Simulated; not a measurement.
An input:

```yaml
crystal:
  lattice:
    - [-1.5791379833, 1.5791379833, 1.5791379833]
    - [1.5791379833, -1.5791379833, 1.5791379833]
    - [1.5791379833, 1.5791379833, -1.5791379833]
  atoms:
    - { symbol: Ti, position: [0.0, 0.0, 0.0], spin: 1.059 }
hamiltonian:
  xc: r2scan
  pseudopotentials:
    kind: paw
    paw:
      Ti: "pseudopotentials/Ti.paw"
basis:
  ecutwfc: 500
  fft_grid_basis: typed
kpoints:
  mp_grid: { grid: [22, 22, 22], shift: [0, 0, 0] }
magnetization:
  spin_polarized: true
scf:
  occupations: { method: fermi_dirac, width: 0.05 }
output:
  stress: true
```

Terminal output

```
Engine: dft, aarch64-unknown-linux-gnu
Pseudopotentials: kind: paw
Pseudopotential: Ti, paw, valence charge 12, recommended cutoff 500 eV (meta_gga) 
Functional definition: r2SCAN
  parameter k0 = 0.174
  parameter k1 = 0.065
  parameter a1 = 4.9479
  exchange = r2scan_x(k0 = k0, k1 = k1, a1 = a1)
  correlation = r2scan_c
Crystal: 1 atoms, lattice volume = 15.751 Å³
Basis set: ecut = 500 eV, 381 PW (Γ), exchange–correlation on 80×80×80 points (64 copies of the dense FFT grid, shifted against one another)
Bands: 11, of which v1, the nominal top of the filled ones, is band 6 counted from 1 (5 counted from 0)
Symmetry: 48 space group operations
Space group: Im-3m (ITA 229), of the structure as read, at distance tolerance 2.5e-5 Å
Magnetic group: BNS 229.140 (UNI 1642), of the structure as read, at distance tolerance 2.5e-5 Å
k-points: 328 of 10648
Non-local potential: Ti, projectors of the file, l = 0: 3, l = 1: 2, l = 2: 3, l = 3: 1
PAW form: soft (Blöchl's): semilocal exchange-correlation on the pseudo side does not see the compensation charge
PAW frozen core: Ti, regenerated for the run's functional (the file was generated under x = pbe(κ = 0.804, μ = 0.2195149727645171), c = pbe(β = 0.06672455060314922))
PAW one-centre angular grid: Ti, 590 points (default); XC on 160 Gauss nodes
Initial density: superposition of atomic densities (chi_scale 0.1, normalization cell)
Starting moments: Σ|m| = 1.059 μB on 1 of 1 site
Initial wavefunctions: pseudopotential atomic-orbital guess
Functional: x = r2scan, c = r2scan; τ floored in thin density (d = 2e-4 eV/Å³)
SCF iter   1: F=—  HF=-2504.368455 eV  |F-HF|=—  |Δ(HF+E_count)|=         —  Δρ=5.45e-2 (↑5.45e-2 ↓1.62e-2)  dr2=7.47e-1  dr2_τ=5.36e-3  dr2_m=7.14e-2  M=0.945 μB ∫|m|=0.945 μB  β_m=1.00  ethr=3.10e-3  ⟨swp⟩=4.7  Hψ=36638  notcnv=0
Mixer restart at iter 1: flushing history
SCF iter   2: F=—  HF=-2504.115244 eV  |F-HF|=—  |Δ(HF+E_count)|=   2.53e-1  Δρ=1.45e-2 (↑1.21e-2 ↓1.45e-2)  dr2=1.10e-1  dr2_τ=1.35e-3  dr2_m=3.08e-3  M=1.029 μB ∫|m|=1.029 μB  β_m=1.00  ethr=3.10e-3  ⟨swp⟩=2.7  Hψ=17706  notcnv=0  defer=168  κ⁻¹=1.0e0(r=1)
SCF iter   3: F=—  HF=-2504.114275 eV  |F-HF|=—  |Δ(HF+E_count)|=         —  Δρ=4.54e-3 (↑4.21e-3 ↓4.54e-3)  dr2=5.14e-3  dr2_τ=2.55e-4  dr2_m=1.25e-4  M=1.044 μB ∫|m|=1.044 μB  β_m=1.00  ethr=9.14e-4  ⟨swp⟩=2.9  Hψ=13607  notcnv=0  defer=168
Mixer restart at iter 3: flushing history
SCF iter   4: F=—  HF=-2504.147014 eV  |F-HF|=—  |Δ(HF+E_count)|=   3.27e-2  Δρ=3.23e-3 (↑3.23e-3 ↓2.97e-3)  dr2=2.49e-3  dr2_τ=1.15e-4  dr2_m=4.45e-5  M=1.046 μB ∫|m|=1.047 μB  β_m=1.00  ethr=4.28e-5  ⟨swp⟩=2.0  Hψ=10182  notcnv=0  defer=168  κ⁻¹=1.0e0(r=1)
SCF iter   5: F=—  HF=-2504.176612 eV  |F-HF|=—  |Δ(HF+E_count)|=   2.96e-2  Δρ=2.36e-3 (↑2.36e-3 ↓1.62e-3)  dr2=1.31e-3  dr2_τ=4.52e-5  dr2_m=6.20e-5  M=1.057 μB ∫|m|=1.057 μB  β_m=1.00  ethr=2.07e-5  ⟨swp⟩=2.5  Hψ=12893  notcnv=0  defer=168  κ⁻¹=5.4e-2(r=2)
SCF iter   6: F=—  HF=-2504.199072 eV  |F-HF|=—  |Δ(HF+E_count)|=   2.25e-2  Δρ=5.80e-4 (↑5.80e-4 ↓5.03e-4)  dr2=1.08e-4  dr2_τ=2.75e-6  dr2_m=4.01e-6  M=1.086 μB ∫|m|=1.086 μB  β_m=1.00  ethr=1.09e-5  ⟨swp⟩=2.0  Hψ=14230  notcnv=0  defer=168  κ⁻¹=2.1e-3(r=3)
SCF iter   7: F=—  HF=-2504.201621 eV  |F-HF|=—  |Δ(HF+E_count)|=   2.55e-3  Δρ=3.18e-4 (↑3.18e-4 ↓1.90e-4)  dr2=2.29e-5  dr2_τ=4.76e-7  dr2_m=1.19e-6  M=1.095 μB ∫|m|=1.095 μB  β_m=1.00  ethr=8.98e-7  ⟨swp⟩=2.2  Hψ=10808  notcnv=0  defer=168  κ⁻¹=5.0e-4(r=4)
SCF iter   8: F=—  HF=-2504.202520 eV  |F-HF|=—  |Δ(HF+E_count)|=   9.00e-4  Δρ=1.31e-4 (↑1.05e-4 ↓1.31e-4)  dr2=3.01e-6  dr2_τ=7.88e-8  dr2_m=9.00e-7  M=1.098 μB ∫|m|=1.098 μB  β_m=1.00  ethr=1.90e-7  ⟨swp⟩=2.0  Hψ=11284  notcnv=0  defer=168  κ⁻¹=2.6e-4(r=5)
SCF iter   9: F=—  HF=-2504.202595 eV  |F-HF|=—  |Δ(HF+E_count)|=   7.46e-5  Δρ=1.27e-4 (↑9.07e-5 ↓1.27e-4)  dr2=1.11e-6  dr2_τ=8.39e-8  dr2_m=1.33e-6  M=1.097 μB ∫|m|=1.097 μB  β_m=1.00  ethr=2.51e-8  ⟨swp⟩=2.5  Hψ=11010  notcnv=0  defer=168  κ⁻¹=9.4e-6(r=6)
SCF iter  10: F=—  HF=-2504.202634 eV  |F-HF|=—  |Δ(HF+E_count)|=   3.96e-5  Δρ=7.10e-5 (↑5.51e-5 ↓7.10e-5)  dr2=4.67e-7  dr2_τ=3.04e-8  dr2_m=4.29e-7  M=1.089 μB ∫|m|=1.089 μB  β_m=1.00  ethr=9.26e-9  ⟨swp⟩=2.0  Hψ=11361  notcnv=0  defer=168  κ⁻¹=3.0e-6(r=7)
SCF iter  11: F=—  HF=-2504.202656 eV  |F-HF|=—  |Δ(HF+E_count)|=   2.21e-5  Δρ=2.42e-5 (↑2.42e-5 ↓1.67e-5)  dr2=1.17e-7  dr2_τ=2.43e-9  dr2_m=1.04e-8  M=1.085 μB ∫|m|=1.085 μB  β_m=1.00  ethr=3.89e-9  ⟨swp⟩=2.0  Hψ=11333  notcnv=0  defer=168  κ⁻¹=1.3e-6(r=8)
SCF iter  12: F=—  HF=-2504.202660 eV  |F-HF|=—  |Δ(HF+E_count)|=   3.12e-6  Δρ=1.26e-5 (↑1.03e-5 ↓1.26e-5)  dr2=7.03e-9  dr2_τ=7.13e-10  dr2_m=1.34e-8  M=1.085 μB ∫|m|=1.085 μB  β_m=1.00  ethr=9.76e-10  ⟨swp⟩=2.0  Hψ=11253  notcnv=0  defer=168  κ⁻¹=1.2e-6(r=8)
SCF iter  13: F=—  HF=-2504.202660 eV  |F-HF|=—  |Δ(HF+E_count)|=   3.20e-7  Δρ=3.51e-6 (↑3.51e-6 ↓3.32e-6)  dr2=2.32e-9  dr2_τ=1.45e-10  dr2_m=3.33e-10  M=1.086 μB ∫|m|=1.087 μB  β_m=1.00  ethr=5.86e-11  ⟨swp⟩=2.6  Hψ=12406  notcnv=0  defer=168  κ⁻¹=4.5e-7(r=8)
SCF iter  14: F=-2504.202660 eV  HF=-2504.202660 eV  |F-HF|=7.38e-10  |Δ(HF+E_count)|=   1.14e-7  Δρ=2.97e-6 (↑2.97e-6 ↓2.18e-6)  dr2=1.95e-9  dr2_τ=7.19e-11  dr2_m=1.97e-10  M=1.087 μB ∫|m|=1.087 μB  ethr=1.93e-11  ⟨swp⟩=1.0  Hψ=21227  notcnv=0
SCF 1 converged in 14 iterations: F = -2504.202660 eV  dr2 = 1.95e-9
this state was not tested for a lower state beside it, because the mixer in use, unlike msr1, does not test its closes by its own steps (another_mixer; see scf.mixing.algorithm and scf.lower_state_search)
SCF converged after 14 iterations
Magnetization: 1.0867 μB (6.5434 up, 5.4566 down)
Absolute magnetization: 1.0869 μB (∫|ρ↑−ρ↓|, with the PAW one-centre terms)
Spin contamination: 0.0052 ħ² per cell (⟨S²⟩ above its minimum at these occupations)
Per-site moments (μB) at R_I (Å): [(0.7908850748345901, 1.1282482279354498)]
Free energy (F): -2504.202660 eV
Harris-Foulkes:  -2504.202660 eV  (|F-HF|=7.38e-10)
Internal energy: -2504.189156 eV  (E = F + TS)
E sigma→0 (E₀):  -2504.195908 eV
Entropy (-TS):   -0.013504 eV (-13.504 meV/atom)
Fermi energy:    14.766936 eV
--- Per-component energies (eV) ---
  E_band       = -149.209865
  E_kinetic    = 275.760934
  E_local      = -756.907757  (includes V_loc(G=0)·N_el)
  E_nonlocal   = 8.155065
  E_hartree    = 315.114230
  E_xc         = -93.804770
  E_vxc        = -134.249614  (∫ρ·V_xc dr)
  E_paw        = -1057.594018  (= ΣΔE_a)
  E_vpaw       = -181.487844  (= ΣTr[D̂ρ^β])
  E_aug_tail   = 0.000104  (compensation charges beyond the density's cutoff)
  E_vtau       = 9.292175  (kinetic-family band-sum trace: ∫τ·v_τ [+ j·A + Jᵃ·Aᵃ] dr)
  E_ewald      = -1194.659487
  E_core_change = -0.253457  (= ΣΔE_core)
  E_smearing   = -0.013504  (= −TS)
  E_closure    = 0.000000  (closes the sum)
  Σ components = -2504.202660   (vs F -2504.202660, Δ=0.00e0)
--- Stress (GPa, compression-positive) ---
       14.932994      -0.000000       0.000000
        0.000000      14.932994      -0.000000
        0.000000       0.000000      14.932994
  P = ⅓ Tr σ = 14.9330 GPa (149.330 kbar)
```

A run of the r2SCAN equation of state behind this took 5.9 s of wall time on 2 threads of Arm Neoverse V2, with a peak memory of 0.32 GiB. The command was `dft run input.yaml --threads 2 --pin off --max-ram 6144MiB --backend cpu --events-out ev --progress --plain --runs-dir out`. The host was shared with other jobs. The program was a development build.
